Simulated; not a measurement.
This guess for TiV₂O₆ is about to be relaxed.

```
CELL_PARAMETERS angstrom
7.02494 -1.47101 0.00000
7.02494 1.47101 0.00000
-0.15955 0.00000 4.66325
ATOMIC_POSITIONS crystal
Ti 0.00000 0.00000 0.50000
V 0.34230 0.34230 0.97989
V 0.65770 0.65770 0.02011
O 0.43647 0.43647 0.68507
O 0.77481 0.77481 0.79736
O 0.09764 0.09764 0.80853
O 0.90236 0.90236 0.19147
O 0.22519 0.22519 0.20264
O 0.56353 0.56353 0.31493
```

Method: DFT PBE, scalar-relativistic, plane waves, PAW. Cutoff 420 eV, Gaussian smearing, Γ-centred meshes. Cell and atoms relax first on a coarse mesh and then on a finer one. In between, the cell is made exact in the group found at 0.06 Å. In metals the finer mesh still leaves noise of several meV/atom or more. The steps can't lower the symmetry of their start, moments included. Collinear spin, starting moments -1 2 -2 0 0 0 0 0 0 μB in the order of the atoms.

A guess keeps its type if space group and coordination stay and the shape of the cell changes little (axis ratios within about 15 %, angles within 6°); the volume may change.

Task: Does it keep its structure type, or change into something else?

Result: It keeps its type. The symmetry stays C2/m (No. 12). The volume per atom grows by 0.9 %, from 10.7 to 10.8 Å³. The shortest distance goes from 1.93 Å (V–O) to 1.90 Å (V–O). Counting neighbours within 15 % of an atom's shortest distance, the start has O 3, Ti 6, V 6 and the end O 3, Ti 6, V 6.

The last run used collinear spin, a 14×14×8 mesh (in the run's order of axes) for its 9-atom cell and Gaussian smearing of 0.10 eV. In such compounds of Ti and V a zero gap at this level may well be an artefact, since no Hubbard U is applied. Another magnetic order may lie lower. A structure relaxed within its symmetry needn't be a true minimum.

Wall-clock times with 9 atoms in the input, where recorded: PBE single point, 77 s; PBE cell relaxation (2 runs), 10 to 64 min each. They ran on 4 threads of Intel Xeon at 2.5 GHz (Skylake/Cascade Lake). Launch command: `dft run input.yaml --threads 4 --pin off --max-ram 8192MiB --backend cpu --events-out ev --progress --plain --runs-dir out`. The times give a sense of scale, and aren't a controlled comparison. The hosts were shared with other jobs. The program was a development build.
